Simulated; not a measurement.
# Hf: a slab and its surfaces, (0001), 6 layers, part 3 of 3

What do the surfaces of Hf (0001), 6 layers cost, and how tightly do they hold an electron? Methods of the runs shown: LAPW. Companion runs by PAW are cited. Its runs: bulk in the slab's orientation (LAPW); the reference run (LAPW); atoms relaxed (LAPW); vacuum of 13 Å (LAPW).

DFT PBE; a cell built from a prototype (hcp type), not taken from measurement. The steps go on from the part before.

## 7. Vacuum of 13 Å, LAPW

input.yaml

```yaml
crystal:
  lattice:
    - [3.2032284319, 0.0, 0.0]
    - [-1.6016142159, 2.7740771961, 0.0]
    - [0.0, 0.0, 25.4813]
  atoms:
    - { symbol: Hf, position: [0.8333333333, 0.1666666667, 0.2550887718] }
    - { symbol: Hf, position: [0.1666666667, 0.8333333333, 0.3484016402] }
    - { symbol: Hf, position: [0.8333333333, 0.1666666667, 0.4510912823] }
    - { symbol: Hf, position: [0.1666666667, 0.8333333333, 0.5489087299] }
    - { symbol: Hf, position: [0.8333333333, 0.1666666667, 0.6515983638] }
    - { symbol: Hf, position: [0.1666666667, 0.8333333333, 0.7449112282] }
kpoints:
  mp_grid: { grid: [12, 12, 1] }
scf:
  occupations: { method: fermi_dirac, width: 0.1 }
hamiltonian:
  xc: pbe
  pseudopotentials: { kind: all_electron, lapw: { basis_error: 0.001 } }
output:
  forces: true
  stress: true
  eigenvalues: true
efield:
  axis: 3
  amplitude: 0
  dipole_correction: true
```

On the command line:

```bash
> dft run input.yaml --threads 2 --pin off --max-ram 4096MiB --backend cpu --events-out ev --progress --plain --runs-dir out
```

Output:

```text
LAPW: plane waves up to 7.847 Å⁻¹, error target 1.0e-3 eV per atom; small_component_spin mean_spin; Hf in spheres of 1.506 Å, 36 of its electrons in bands, Dirac shells []
Engine: dft
Pseudopotentials: kind: all_electron
Pseudopotential: Hf, LAPW, valence charge 36, Koelling and Harmon's equation, gaussian nucleus
Functional definition: PBE
  parameter kappa = 0.804
  parameter beta = 0.06672455060314922
  exchange = pbe_x(kappa = kappa, mu = beta*pi^2/3)
  correlation = pbe_c(beta = beta)
Crystal: 6 atoms, lattice volume = 226.427 Å³
Basis set: ecut = 234.6035774548697 eV, 1749 PW (Γ), exchange–correlation at level 2
Bands: 130, of which v1, the nominal top of the filled ones, is band 108 counted from 1 (107 counted from 0)
Symmetry: 6 space group operations
k-points: 19 of 144 (time reversal used)
Non-local potential: Hf, projectors of the file, none
Initial density: superposition of atomic densities (neutral atoms: chi_scale 0, normalization atom)
Initial wavefunctions: plane waves of lowest kinetic energy (no species holds an atomic orbital)
Functional: x = pbe(κ = 0.804, μ = 0.2195149727645171), c = pbe(β = 0.06672455060314922)
iter 1 solved again at ethr=2.46e-2 eV; its pass at ethr=1.00e-1 eV (dr2=5.31e1 eV) is discarded
SCF iter   1: F=—  HF=-2461502.393310 eV  |F-HF|=—  |Δ(HF+E_count)|=         —  Δρ=3.10e-2  dr2=5.31e1  ethr=2.46e-2  p=0.000 e·Å  D=5.42e-13 V/Å  ΔV_dip=-0.00 eV  dr2_dipole=3.18e-12  V_vac-E_F(+/−)=6.78/6.79 eV  ⟨swp⟩=2.0  Hψ=15257  notcnv=0
efield: sawtooth ramp at fractional position 0.9500 (placed from the atoms, in the widest stretch of the axis that holds none; the zero of the levels goes with the place), width 0.1000; the density the first Hamiltonian is built on has a dipole p = 0.000 e·Å; the dipole correction subtracts the counter field D = 5.58e-13 V/Å, which shifts the + side's vacuum level by -0.00 eV against the − side's; the planar-averaged density in the ramp window peaks in size at 1.6e-4 e/Å³
preconditioner: auto → LDOS  [metal: Δε(μ)=0.065 eV  Ē_g=17.559 eV  σ=0.100 eV  W_gap=0.16  n_scr=98 (ndim 8)  ℏωp=29.6 eV  f_vac=0.388  D(μ)=7.07/eV (n_scr^D=48)  β→1.0]
SCF iter   2: F=—  HF=-2461501.717772 eV  |F-HF|=—  |Δ(HF+E_count)|=   6.76e-1  Δρ=2.77e-2  dr2=3.70e1  ethr=2.46e-2  p=-0.000 e·Å  D=-2.84e-7 V/Å  ΔV_dip=0.00 eV  dr2_dipole=2.31e-10  V_vac-E_F(+/−)=3.11/3.11 eV  ⟨swp⟩=2.4  Hψ=7264  notcnv=0
iter 3 solved again at ethr=1.75e-4 eV; its pass at ethr=1.71e-2 eV (dr2=3.78e-1 eV) is discarded
SCF iter   3: F=—  HF=-2461499.654989 eV  |F-HF|=—  |Δ(HF+E_count)|=    2.06e0  Δρ=5.98e-3  dr2=3.79e-1  ethr=1.75e-4  p=-0.000 e·Å  D=-6.92e-8 V/Å  ΔV_dip=0.00 eV  dr2_dipole=2.72e-11  V_vac-E_F(+/−)=4.54/4.54 eV  ⟨swp⟩=2.0  Hψ=12310  notcnv=0
SCF iter   4: F=—  HF=-2461499.679351 eV  |F-HF|=—  |Δ(HF+E_count)|=         —  Δρ=2.64e-3  dr2=2.16e-2  ethr=1.75e-4  p=-0.000 e·Å  D=-3.99e-7 V/Å  ΔV_dip=0.00 eV  dr2_dipole=1.29e-11  V_vac-E_F(+/−)=4.51/4.51 eV  ⟨swp⟩=2.0  Hψ=7503  notcnv=0
the basis was enlarged: its passes take 1.5 MiB over the memory plan, 2 of 2 planned eigensolver slots
SCF iter   5: F=—  HF=-2461499.664016 eV  |F-HF|=—  |Δ(HF+E_count)|=   1.53e-2  Δρ=1.52e-3  dr2=6.66e-2  ethr=1.00e-5  p=-0.000 e·Å  D=-8.71e-8 V/Å  ΔV_dip=0.00 eV  dr2_dipole=1.08e-13  V_vac-E_F(+/−)=4.39/4.39 eV  ⟨swp⟩=2.3  Hψ=7506  notcnv=0
SCF iter   6: F=—  HF=-2461499.660841 eV  |F-HF|=—  |Δ(HF+E_count)|=   3.17e-3  Δρ=4.91e-4  dr2=4.42e-3  ethr=1.00e-5  p=0.000 e·Å  D=6.11e-8 V/Å  ΔV_dip=-0.00 eV  dr2_dipole=4.59e-13  V_vac-E_F(+/−)=4.39/4.39 eV  ⟨swp⟩=2.0  Hψ=7480  notcnv=0
SCF iter   7: F=—  HF=-2461499.660915 eV  |F-HF|=—  |Δ(HF+E_count)|=   7.35e-5  Δρ=1.59e-4  dr2=4.37e-4  ethr=2.05e-6  p=0.000 e·Å  D=4.37e-8 V/Å  ΔV_dip=-0.00 eV  dr2_dipole=2.47e-13  V_vac-E_F(+/−)=4.37/4.37 eV  ⟨swp⟩=2.0  Hψ=7480  notcnv=0
SCF iter   8: F=—  HF=-2461499.660934 eV  |F-HF|=—  |Δ(HF+E_count)|=   1.95e-5  Δρ=7.47e-5  dr2=7.37e-5  ethr=2.02e-7  p=0.000 e·Å  D=5.08e-8 V/Å  ΔV_dip=-0.00 eV  dr2_dipole=5.92e-13  V_vac-E_F(+/−)=4.35/4.35 eV  ⟨swp⟩=2.5  Hψ=7509  notcnv=0
SCF iter   9: F=—  HF=-2461499.660939 eV  |F-HF|=—  |Δ(HF+E_count)|=   4.56e-6  Δρ=2.85e-5  dr2=1.25e-5  ethr=3.41e-8  p=0.000 e·Å  D=3.14e-8 V/Å  ΔV_dip=-0.00 eV  dr2_dipole=6.82e-15  V_vac-E_F(+/−)=4.33/4.33 eV  ⟨swp⟩=3.0  Hψ=7776  notcnv=0
SCF iter  10: F=—  HF=-2461499.660939 eV  |F-HF|=—  |Δ(HF+E_count)|=   3.11e-7  Δρ=1.55e-5  dr2=9.20e-7  ethr=5.79e-9  p=0.000 e·Å  D=1.99e-8 V/Å  ΔV_dip=-0.00 eV  dr2_dipole=8.83e-15  V_vac-E_F(+/−)=4.33/4.33 eV  ⟨swp⟩=3.0  Hψ=7656  notcnv=0
SCF iter  11: F=—  HF=-2461499.660939 eV  |F-HF|=—  |Δ(HF+E_count)|=   4.26e-7  Δρ=6.31e-6  dr2=1.65e-7  ethr=4.26e-10  p=0.000 e·Å  D=1.17e-8 V/Å  ΔV_dip=-0.00 eV  dr2_dipole=1.59e-15  V_vac-E_F(+/−)=4.33/4.33 eV  ⟨swp⟩=3.0  Hψ=7774  notcnv=0
SCF iter  12: F=-2461499.660939 eV  HF=-2461499.660939 eV  |F-HF|=6.05e-9  |Δ(HF+E_count)|=   5.87e-8  Δρ=3.33e-6  dr2=2.31e-8  ethr=7.66e-11  p=0.000 e·Å  D=8.04e-9 V/Å  ΔV_dip=-0.00 eV  dr2_dipole=4.94e-16  V_vac-E_F(+/−)=4.32/4.33 eV  ⟨swp⟩=3.0  Hψ=7700  notcnv=0
WARN: efield: at this solve's end the planar-averaged density reaches 1.26e-4 e/Å³ inside the ramp window [0.9108, 0.0892] (bound 1e-5 e/Å³); the window's nearer edge stands 4.23 Å from this solve's nearest atom along the axis. Its work functions, free energy, forces, stress, dipole, levels and responses can be off, and this figure does not tell by how much. The cell may have no vacuum along `efield.axis`. A short vacuum, a low `basis.ecutwfc` or `basis.ecutrho_ratio` and negative occupations (`scf.occupations.method`) can put density there. See the manual's quickstart, § The vacuum guard
SCF 1 converged in 12 iterations: F = -2461499.660939 eV  dr2 = 2.31e-8
SCF converged after 12 iterations
Free energy (F): -2461499.660939 eV
Harris-Foulkes:  -2461499.660939 eV  (|F-HF|=6.05e-9)
Internal energy: -2461499.428344 eV  (E = F + TS)
E sigma→0 (E₀):  -2461499.544642 eV
Entropy (-TS):   -0.232595 eV (-38.766 meV/atom)
Fermi energy:    10.327283 eV
Dipole field:    D = 0.000000 V/Å  (p = 0.000000 e·Å, saw-weighted, corrected)
Work function:   Φ+ = 4.3261 eV (in doubt: plateau slope 1.8e-2 eV/Å)   Φ− = 4.3273 eV (in doubt: plateau slope 1.2e-2 eV/Å)
Levels:          The Fermi level and band energies are counted from a zero that moves with the ramp; work functions are not
Vacuum region:   at the solve's end the planar-averaged density reaches 1.26e-4 e/Å³ inside the ramp window [0.9108, 0.0892] (bound 1e-5 e/Å³)
--- Per-component energies (eV) ---
  E_band       = -12740.333327
  E_kinetic    = 2738870.168855
  E_xc         = -50488.374714
  E_efield     = 0.000000  (sawtooth field / dipole correction)
  E_electrostatic = -5149881.222484  (all electrons and nuclei)
  E_smearing   = -0.232595  (= −TS)
  E_closure    = 0.000000  (closes the sum)
  E_atoms      = -2461457.526180  (free atoms, spherical and without spin; not in F)
  Σ components = -2461499.660939   (vs F -2461499.660939, Δ=0.00e0)
  Basis errors (estimates in eV, not in F): energy 3.0e-4 per atom: plane waves 2.7e-4 (1.5e-4 summed), levels above the bands 4.6e-24, relativity 7.1e-8, radial functions 3.6e-5, core shells 5.6e-7; eigenvalues (radial functions only) 5.2e-7; not estimated: angular momenta, meshes, grids; target (lapw.basis_error) 1.0e-3; muffin-tin radii Hf 1.506 Å
--- Forces (eV/Å), atoms counted from 1 ---
  atom   1  Hf     0.00000000     0.00000000    -0.00358900
  atom   2  Hf     0.00000000     0.00000000     0.00896626
  atom   3  Hf     0.00000000    -0.00000000     0.00031582
  atom   4  Hf     0.00000000     0.00000000    -0.00031656
  atom   5  Hf     0.00000000    -0.00000000    -0.00896639
  atom   6  Hf     0.00000000     0.00000000     0.00358990
  max |Σ_I F_I| component: 2.31e-8 eV/Å
--- Stress (GPa, compression-positive) ---
       -0.766364       0.000000      -0.000000
        0.000000      -0.766364      -0.000000
       -0.000000      -0.000000      -0.014402
  P = ⅓ Tr σ = -0.5157 GPa (-5.157 kbar)
--- Band table (eV; the first three rows and the last of 19) ---
  k-point 0: bands = ["-191.2532", "-191.2532", "-191.2476", "-191.2476", "-191.2476", "-191.2476", "-191.2169", "-191.2169", "-191.2169", "-191.2169", "-191.0127", "-191.0127", "-191.0127", "-191.0127", "-191.0092", "-191.0092", "-190.9841", "-190.9841", "-190.9841", "-190.9841", "-190.8848", "-190.8848", "-190.8848", "-190.8848", "-190.8806", "-190.8806", "-190.8687", "-190.8687", "-190.8687", "-190.8687", "-51.7819", "-51.7819", "-51.5727", "-51.5334", "-51.4279", "-51.4274", "-20.7344", "-20.7076", "-20.5378", "-20.1952", "-20.1340", "-20.1340", "-20.1340", "-20.1340", "-19.9639", "-19.9581", "-19.9581", "-19.8897", "-19.8897", "-19.8693", "-19.8108", "-19.8108", "-19.8071", "-19.8071", "-1.7768", "-1.7768", "-1.7457", "-1.7457", "-1.7457", "-1.7457", "-1.7443", "-1.7443", "-1.7427", "-1.7427", "-1.7427", "-1.7427", "-1.6678", "-1.6678", "-1.5505", "-1.5296", "-1.5296", "-1.5294", "-1.5274", "-1.5274", "-1.5133", "-1.5093", "-1.4993", "-1.4993", "-1.4879", "-1.4879", "-1.4409", "-1.4388", "-1.4080", "-1.4078", "-1.3991", "-1.3990", "-1.3909", "-1.3909", "-1.3904", "-1.3904", "-1.3723", "-1.3723", "-1.3720", "-1.3720", "-1.3302", "-1.3302", "3.2187", "3.7501", "4.5352", "5.5308", "6.2338", "6.5885", "10.0901", "10.1439", "10.6003", "10.7893", "11.1171", "11.3474", "11.3474", "11.3493", "11.3493", "11.4623", "11.4623", "11.5376", "11.5376", "11.6951", "11.8438", "11.8438", "11.8916", "12.1532", "12.1532", "13.3056", "13.3056", "13.8738", "13.8738", "14.2402", "14.5842", "14.5842", "14.9434", "15.4098"]
  k-point 1: bands = ["-191.2532", "-191.2532", "-191.2476", "-191.2476", "-191.2476", "-191.2476", "-191.2169", "-191.2169", "-191.2169", "-191.2169", "-191.0127", "-191.0127", "-191.0127", "-191.0127", "-191.0092", "-191.0092", "-190.9841", "-190.9841", "-190.9841", "-190.9841", "-190.8848", "-190.8848", "-190.8848", "-190.8848", "-190.8806", "-190.8806", "-190.8687", "-190.8687", "-190.8687", "-190.8687", "-51.7795", "-51.7795", "-51.5698", "-51.5315", "-51.4258", "-51.4253", "-20.7211", "-20.6977", "-20.5321", "-20.2216", "-20.1795", "-20.1577", "-20.1438", "-20.1437", "-19.9897", "-19.9770", "-19.9694", "-19.9073", "-19.8974", "-19.8745", "-19.8410", "-19.8400", "-19.8183", "-19.8141", "-1.7754", "-1.7754", "-1.7464", "-1.7464", "-1.7446", "-1.7446", "-1.7444", "-1.7444", "-1.7428", "-1.7428", "-1.7411", "-1.7411", "-1.6717", "-1.6717", "-1.5487", "-1.5308", "-1.5293", "-1.5290", "-1.5258", "-1.5253", "-1.5104", "-1.5073", "-1.5004", "-1.4992", "-1.4902", "-1.4881", "-1.4447", "-1.4428", "-1.4048", "-1.4046", "-1.3978", "-1.3977", "-1.3911", "-1.3907", "-1.3895", "-1.3890", "-1.3747", "-1.3743", "-1.3728", "-1.3725", "-1.3341", "-1.3341", "3.4241", "3.9509", "4.7308", "5.7241", "6.4387", "6.7970", "9.9979", "10.0198", "10.4435", "10.6239", "10.8846", "11.1069", "11.1269", "11.2967", "11.4741", "11.4834", "11.5277", "11.5920", "11.6268", "11.6978", "11.7664", "11.9893", "12.0014", "12.1048", "12.3102", "13.1013", "13.1735", "13.7351", "13.7816", "14.3741", "14.5109", "14.5203", "15.0859", "15.3976"]
  k-point 2: bands = ["-191.2532", "-191.2532", "-191.2476", "-191.2476", "-191.2476", "-191.2476", "-191.2169", "-191.2169", "-191.2169", "-191.2169", "-191.0127", "-191.0127", "-191.0127", "-191.0127", "-191.0092", "-191.0092", "-190.9841", "-190.9841", "-190.9841", "-190.9841", "-190.8848", "-190.8848", "-190.8848", "-190.8848", "-190.8806", "-190.8806", "-190.8687", "-190.8687", "-190.8687", "-190.8687", "-51.7728", "-51.7728", "-51.5615", "-51.5267", "-51.4199", "-51.4196", "-20.6856", "-20.6717", "-20.5184", "-20.3151", "-20.2915", "-20.2128", "-20.1702", "-20.1702", "-20.0721", "-20.0451", "-19.9995", "-19.9469", "-19.9247", "-19.9188", "-19.9072", "-19.8792", "-19.8390", "-19.8331", "-1.7717", "-1.7717", "-1.7513", "-1.7513", "-1.7457", "-1.7457", "-1.7449", "-1.7449", "-1.7398", "-1.7398", "-1.7321", "-1.7321", "-1.6819", "-1.6819", "-1.5448", "-1.5330", "-1.5301", "-1.5277", "-1.5218", "-1.5188", "-1.5047", "-1.5024", "-1.5001", "-1.4989", "-1.4955", "-1.4889", "-1.4545", "-1.4530", "-1.3966", "-1.3964", "-1.3957", "-1.3955", "-1.3900", "-1.3897", "-1.3856", "-1.3853", "-1.3806", "-1.3802", "-1.3745", "-1.3743", "-1.3442", "-1.3442", "4.0087", "4.5161", "5.2720", "6.2466", "6.9922", "7.3578", "9.6020", "9.7108", "10.0428", "10.1512", "10.4797", "10.5934", "10.6182", "11.0087", "11.3012", "11.4757", "11.6904", "11.7093", "11.8322", "11.9456", "11.9653", "12.2062", "12.3397", "12.3585", "12.7074", "12.8020", "13.1220", "13.6062", "13.7080", "14.4382", "14.4679", "14.7558", "15.3637", "15.4284"]
  k-point 18: bands = ["-191.2532", "-191.2532", "-191.2476", "-191.2476", "-191.2476", "-191.2476", "-191.2169", "-191.2169", "-191.2169", "-191.2169", "-191.0127", "-191.0127", "-191.0127", "-191.0127", "-191.0092", "-191.0092", "-190.9841", "-190.9841", "-190.9841", "-190.9841", "-190.8848", "-190.8848", "-190.8848", "-190.8848", "-190.8806", "-190.8806", "-190.8687", "-190.8687", "-190.8687", "-190.8687", "-51.7406", "-51.7406", "-51.5125", "-51.5125", "-51.3920", "-51.3920", "-20.5822", "-20.5822", "-20.5636", "-20.5636", "-20.5402", "-20.5395", "-20.4181", "-20.4181", "-20.3875", "-20.2551", "-20.1879", "-20.1879", "-20.1621", "-20.1414", "-20.0425", "-20.0425", "-19.9627", "-19.9627", "-1.7627", "-1.7627", "-1.7617", "-1.7617", "-1.7511", "-1.7511", "-1.7355", "-1.7355", "-1.7354", "-1.7354", "-1.7311", "-1.7311", "-1.6868", "-1.6868", "-1.5396", "-1.5269", "-1.5269", "-1.5181", "-1.5161", "-1.5161", "-1.5123", "-1.5030", "-1.5030", "-1.4967", "-1.4967", "-1.4943", "-1.4593", "-1.4593", "-1.3942", "-1.3939", "-1.3939", "-1.3938", "-1.3937", "-1.3937", "-1.3832", "-1.3832", "-1.3816", "-1.3815", "-1.3758", "-1.3758", "-1.3499", "-1.3499", "8.3450", "8.5172", "8.5628", "8.5628", "8.6117", "8.6117", "8.7230", "8.9725", "9.0046", "9.1910", "9.1910", "10.2298", "10.2298", "10.4768", "10.4768", "10.5087", "10.5131", "10.7981", "10.7981", "12.3800", "12.5268", "13.4102", "14.3026", "14.3026", "14.3373", "15.3552", "15.4462", "15.4462", "15.6429", "15.6429", "16.0247", "16.0247", "16.4716", "16.4716"]
```

It took 5.5 min on 2 threads of AMD EPYC 7R43 (Zen 3), shared host; peak memory 1.1 GiB.

In short: no gap; largest force 0.009 eV/Å; work function 4.33 eV.

## 8. All runs together

The PAW rows are taken from companion runs at the same settings.

| run | surface energy (J/m²) | work function (eV; upper / lower face where they differ) | gap (eV) | largest force (eV/Å) | time |
| --- | --- | --- | --- | --- | --- |
| Slab as cut, LAPW | 1.805 | 4.35 | none | 0.683 | 5.5 min |
| Atoms relaxed, LAPW | 1.705 | 4.33 | none | 0.009 | 10 min |
| Vacuum of 13 Å, LAPW | 1.705 | 4.33 | none | 0.009 | 5.5 min |
| Slab as cut, PAW | 1.805 | 4.35 | none | 0.683 | 54 s |
| Atoms relaxed, PAW | 1.704 | 4.33 | none | 0.008 | 5.7 min |
| Vacuum of 13 Å, PAW | 1.704 | 4.33 | none | 0.008 | 37 s |

Surface energy: (F of the slab less that of as many bulk atoms) over twice the area, the bulk computed in the slab's orientation.

## 9. Summary of results

This closing draws on all 3 parts.

| quantity | value |
| --- | --- |
| surface energy (LAPW, relaxed) | 1.70 J/m² |
| work function (LAPW, relaxed) | 4.33 eV |
| outer layer spacing (LAPW) | 2.54 → 2.38 Å |
| surface energy (PAW, relaxed) | 1.70 J/m² |
| work function (PAW, relaxed) | 4.33 eV |
| outer layer spacing (PAW) | 2.54 → 2.38 Å |

**Reading.** By LAPW the surface costs 1.81 J/m² as cut and 1.70 J/m² relaxed. The outermost spacing changes by -6.3 % (LAPW). Vacuum of 13 Å moves the work function by less than 0.01 eV (LAPW). The outermost spacing changes by -6.3 % (PAW). Vacuum of 13 Å moves the work function by less than 0.01 eV (PAW). Thickness wasn't converged, and no reconstruction was sought. Spin-orbit coupling is left out, though the cell holds Hf; in elements this heavy it can shift bands and gaps by tenths of an eV. The program warned that the vacuum holds more density than its bound, so energies and levels may be slightly off.
